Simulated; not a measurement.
# CsH across functionals

```xyz
2
Lattice="0.0000 3.4998 3.4998 3.4998 0.0000 3.4998 3.4998 3.4998 0.0000" Properties=species:S:1:pos:R:3 pbc="T T T"
Cs    0.0000    0.0000    0.0000
H     1.7499    1.7499    1.7499
```

Atom numbers follow the list: Cs1, H2.

The conventional cell has a = 7.000 Å, b = 7.000 Å, c = 7.000 Å, α = 90.00°, β = 90.00°, γ = 90.00°. Around Cs (atom 1) lie 4 H at 3.03 Å. H (atom 2) is surrounded by 4 Cs at 3.03 Å.

The cell was built from the zincblende type and relaxed in the same program, and has space group F-43m; it needn't be a known or the stable phase.

Spin–orbit coupling is left out, though it moves levels of the heavy atoms by tenths of an eV or more.

One fixed cell is solved with several functionals by full-potential LAPW, scalar-relativistically. A positive pressure means that the functional wants a larger cell.

Settings: a Γ-centred 11×11×11 k mesh, Fermi–Dirac smearing of 0.05 eV, basis error target 0.5 meV/atom, no spin polarisation.

```csv
setting,P (GPa),gap over the k mesh and a high-symmetry path (eV),"lowest level at Γ above −25 eV, from the valence-band top or, without a gap, the Fermi level (eV)"
PBE,0.00,2.87,-21.12
LDA,?,?,-21.20
PBEsol,-0.40,2.78,-21.16
r²SCAN,-0.01,3.15,-21.76
```

(1) What belongs in the row "LDA", column "P (GPa)"?

(2) Give the missing entry: row "LDA", column "gap over the k mesh and a high-symmetry path (eV)".

Answers

(1) -0.86.

(2) 2.56.

Timing: 4 timed runs behind this (inputs of 2 atoms) took 8.8 to 19 s of wall time each, on one thread of Intel Xeon Platinum 8259CL (Skylake/Cascade Lake), where recorded. Launch command: `dft run input.yaml --threads 1 --pin off --max-ram 2048MiB --backend cpu --events-out ev --progress --plain --runs-dir out`. Some hosts were shared, and the program was a development build.
